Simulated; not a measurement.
The cell is an ordered 6-atom cell of SnC2 on the diamond lattice (P-3m1) (it has left that coordination); cell and atoms were relaxed with r2SCAN. It is trigonal, P-3m1 (No. 164); a = 2.777 Å, c = 10.839 Å in the conventional setting, 12.06 Å³ an atom. C has 3 C at 1.67 Å and 1 Sn at 2.29 Å; C has 4 C at 1.56–1.67 Å; Sn has 1 C at 2.29 Å and 6 Sn at 2.78 Å.

```
CELL_PARAMETERS angstrom
2.77668 0.00000 0.00000
-1.38834 2.40468 0.00000
0.00000 0.00000 10.83924
ATOMIC_POSITIONS crystal
C 0.33333 0.66667 0.61541
C 0.00000 0.00000 0.42819
Sn 0.66667 0.33333 0.17323
C 0.00000 0.00000 0.57181
C 0.66667 0.33333 0.38459
Sn 0.33333 0.66667 0.82677
```

The questions ask for values computed with an electronic-structure code on this geometry. No magnetic order. The prototype was imposed, so other structures may be more stable.

Given (12×12×2 mesh): With r2SCAN the bands overlap by 4.70 eV (counted from 1, band 22 peaks at Γ and band 23 bottoms out at K): no gap.

Task: Estimate the gap with PBE on 12×12×2.

Result: With PBE the bands overlap by 4.38 eV (counted from 1, band 22 peaks at Γ and band 23 bottoms out at K): no gap.

Task: How does the gap change from r2SCAN to PBE+SOC (12×12×2)?

Result: With PBE+SOC the bands overlap by 4.22 eV (counted from 1, band 44 peaks at Γ and band 45 bottoms out at K): no gap. Spin-orbit coupling itself accounts for +0.153 eV.

Task: What do these levels agree on?

Result: No level opens a gap, but no hybrid is among them, and semilocal functionals can close a real gap.

Only the levels marked +SOC include spin-orbit coupling.

Overlapping bands make a metal at that level, for which these meshes are coarse; small forces, stresses and energy differences are uncertain.

Cost: 5 timed runs behind this (inputs of 6 atoms) needed 1.6 to 34 s of wall time each (median 6.6 s), on 4 threads of Intel Xeon 6975P-C (Granite Rapids). Of these: PBE band structure, 1.6 s; r2SCAN single point, 2.6 s; r2SCAN relaxation, 14 s; PBE relaxation, 34 s. Launch command: `dft run input.yaml --threads 4 --pin off --max-ram 6451MiB --backend cpu --events-out ev --progress --plain --runs-dir out`. Each time covers all that its run computed. The hosts were shared with other jobs. The program was a development build.
